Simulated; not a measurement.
# ZrAl2: before and after

Computed with DFT PBE, scalar-relativistic, plane waves, PAW. All cells share a 420 eV cutoff and Γ-centred k meshes spaced at most 0.3 Å⁻¹ (0.19 for metals, 2π included).

The start was the fluorite type (Fm-3m, No. 225), relaxed within its symmetry. A cell of 6 atoms (2 times the primitive one) was then disturbed at random, relaxed without symmetry and relaxed once more on a fine mesh. For metals, differences of a few meV/atom aren't resolved.

Before:

Space group Fm-3m (No. 225). a = 6.482 Å, b = 6.482 Å, c = 6.482 Å, α = 90.00°, β = 90.00°, γ = 90.00°
| atom | site | symmetry | x | y | z |
| --- | --- | --- | --- | --- | --- |
| Zr | 4a | m-3m | 0.0000 | 0.0000 | 0.0000 |
| Al | 8c | -43m | 0.2500 | 0.7500 | 0.7500 |

After:

```cif
data_structure
_symmetry_space_group_name_H-M 'Fmmm'
_symmetry_Int_Tables_number 69
_cell_length_a 4.2923
_cell_length_b 4.7398
_cell_length_c 10.8521
_cell_angle_alpha 90.000
_cell_angle_beta 90.000
_cell_angle_gamma 90.000
_cell_volume 220.78
loop_
_atom_site_label
_atom_site_type_symbol
_atom_site_symmetry_multiplicity
_atom_site_Wyckoff_symbol
_atom_site_fract_x
_atom_site_fract_y
_atom_site_fract_z
_atom_site_occupancy
Zr1 Zr 4 a 0.00000 0.00000 0.00000 1
Al1 Al 8 i 0.00000 0.00000 0.32339 1
```

Is this a distortion of the same structure or a reconstruction, and what lowers the energy?

A reconstruction, from Fm-3m (No. 225) to Fmmm (No. 69). Zr–Zr bonds form, at 3.20 Å where the closest pair was 4.58 Å apart; each Al has on average 5 Zr contacts in place of 4, longer on average (2.81 → 3.07 Å); Al–Al bonds form, at 2.67 Å where the closest pair was 3.24 Å apart.

What does it gain?

550 meV/atom, with the volume going from 22.70 to 18.40 Å³/atom. Against the elements the energy goes from 0.25 to -0.29 eV/atom.

Cost: 4 runs of about 20 core-minutes in all, on Intel Xeon 6975P-C (Granite Rapids) (shared hosts).